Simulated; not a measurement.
The elements of this relaxed trial crystal are hidden behind letters.

```
lattice vectors (Å)
  -2.0253    2.0253    4.4095
   2.0253   -2.0253    4.4095
   2.0253    2.0253   -4.4095
fractional positions
X 0.7500 0.2500 0.5000
X 0.0000 0.0000 0.0000
Z 0.2500 0.7500 0.5000
Z 0.5000 0.5000 0.0000
```

These are results of an electronic-structure code, DFT PBE, scalar-relativistic, plane waves, PAW, not measurements. Settings of the last relaxation (4-atom cell): 420 eV, 12×12×12 k points, Gaussian smearing of 0.10 eV, no spin polarisation.

* Space group: I4_1/amd (No. 141)
* Conventional cell: a = 4.051 Å, c = 8.819 Å
* Volume per atom: 18.09 Å³
* Density: 14.09 g/cm³
* Energy over the elements: −0.10 eV/atom
* Gap on the 12×12×12 mesh of the 4-atom cell: 0 eV (a metal)

Energies are uncorrected and count from the elements' standard states at the same level.

Q: X is a d-block element of period 6 and Z is a d-block element of period 5. Which elements are they?

A: X = Hg, Z = Pd, so the formula is HgPd. Density times volume gives a mean mass of 14.09 × 18.09/1.6605 = 153.5 u per atom, and this set has 153.5 u. Among the elements that the hints allow, noble gases aside, only these give it. Around Hg lie 8 Pd at 2.86–2.99 Å and 4 Hg at 2.99 Å; around Pd lie 8 Hg at 2.86–2.99 Å and 4 Pd at 2.99 Å.

These runs have no spin–orbit coupling, which can matter for Hg. Symmetry constrained the relaxation, so the result can be a saddle point. Another cell of the same search, in P4/mmm, lies 79 meV/atom lower, so this cell isn't the stable form at this level.

Wall time of the runs, where recorded: PBE single point (4 atoms), 8.7 s; PBE cell relaxation (3 runs, 2 to 4 atoms), 20 to 77 s each. They ran on one thread of Intel Xeon 6975P-C (Granite Rapids). Launch command: `dft run input.yaml --threads 1 --pin off --max-ram 2560MiB --backend cpu --events-out ev --progress --plain --runs-dir out`. Each time covers all that its run computed. The hosts were shared with other jobs. The program was a development build.
